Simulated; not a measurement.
All numbers below come from an electronic-structure code, DFT PBE, scalar-relativistic, plane waves, PAW. All cells share a 420 eV cutoff and Γ-centred k meshes spaced at most about 0.3 Å⁻¹ (about 0.25 or finer for metals, 2π included). Cells run with spin keep no moment; the others have no spin polarisation.

Temperature and zero-point effects are left out.

Two forms of MgNi3Te4 were relaxed alike.

A.

```cif
data_structure
_symmetry_space_group_name_H-M 'P3m1'
_symmetry_Int_Tables_number 156
_cell_length_a 4.3552
_cell_length_b 4.3552
_cell_length_c 12.2192
_cell_angle_alpha 90.000
_cell_angle_beta 90.000
_cell_angle_gamma 120.000
_cell_volume 200.72
loop_
_atom_site_label
_atom_site_type_symbol
_atom_site_symmetry_multiplicity
_atom_site_Wyckoff_symbol
_atom_site_fract_x
_atom_site_fract_y
_atom_site_fract_z
_atom_site_occupancy
Mg1 Mg 1 a 0.00000 0.00000 0.25811 1
Ni1 Ni 1 c 0.66667 0.33333 0.95161 1
Ni2 Ni 1 c 0.66667 0.33333 0.52877 1
Ni3 Ni 1 a 0.00000 0.00000 0.71195 1
Te1 Te 1 c 0.66667 0.33333 0.16661 1
Te2 Te 1 c 0.66667 0.33333 0.73532 1
Te3 Te 1 a 0.00000 0.00000 0.49312 1
Te4 Te 1 a 0.00000 0.00000 0.92452 1
```

B.

```cif
data_structure
_symmetry_space_group_name_H-M 'I-42m'
_symmetry_Int_Tables_number 121
_cell_length_a 6.0086
_cell_length_b 6.0086
_cell_length_c 11.4594
_cell_angle_alpha 90.000
_cell_angle_beta 90.000
_cell_angle_gamma 90.000
_cell_volume 413.72
loop_
_atom_site_label
_atom_site_type_symbol
_atom_site_symmetry_multiplicity
_atom_site_Wyckoff_symbol
_atom_site_fract_x
_atom_site_fract_y
_atom_site_fract_z
_atom_site_occupancy
Mg1 Mg 2 a 0.00000 0.00000 0.00000 1
Ni1 Ni 4 d 0.00000 0.50000 0.25000 1
Ni2 Ni 2 b 0.50000 0.50000 0.00000 1
Te1 Te 8 i 0.27660 0.27660 0.13898 1
```

Task: Which form is favoured at zero pressure, and by what margin per atom?

Result: A is lower, by 13 meV/atom. A has Mg and Ni ordered on wurtzite sites, space group P3m1 (No. 156), 25.1 Å³/atom and no gap on its mesh; B has Mg and Ni ordered on zinc blende sites, space group I-42m (No. 121), 25.9 Å³/atom and no gap. Counting Te atoms around Mg and Ni (those within 1.25 times the shortest such distance or 1.15 times the sum of covalent radii, 1.27 where that leaves under three; a slash parts the counts of unlike sites), A has Mg 4, Ni 4/5 and B has Mg 4, Ni 4. In A, Mg has 4 Te at 2.75–2.87 Å; Ni on its first site is surrounded by 5 Te at 2.54–2.64 Å; Te on its first site is surrounded by 1 Ni at 2.63 Å and 3 Mg at 2.75 Å; 5 more sites not described. In B, around Mg lie 4 Te at 2.84 Å; around Ni on a site of symmetry -4 lie 4 Te at 2.49 Å; around Te lie 3 Ni at 2.48–2.49 Å and 1 Mg at 2.84 Å; 1 more site not described. Both come from invented guesses. Shaken at random and relaxed again, B came back. The lowest form computed isn't among them: it has Mg and Ni ordered on nickel arsenide sites, space group P-3m1 (No. 164), 20.5 Å³/atom and lies 62 meV/atom below the best shown.

The k mesh leaves some 4 meV/atom of noise in the energy of each metallic cell. These runs have no spin–orbit coupling, which can matter for Te. Cells without such a test can be saddle points. Some types were kept out of the candidates beforehand, so the set may lack a known form.
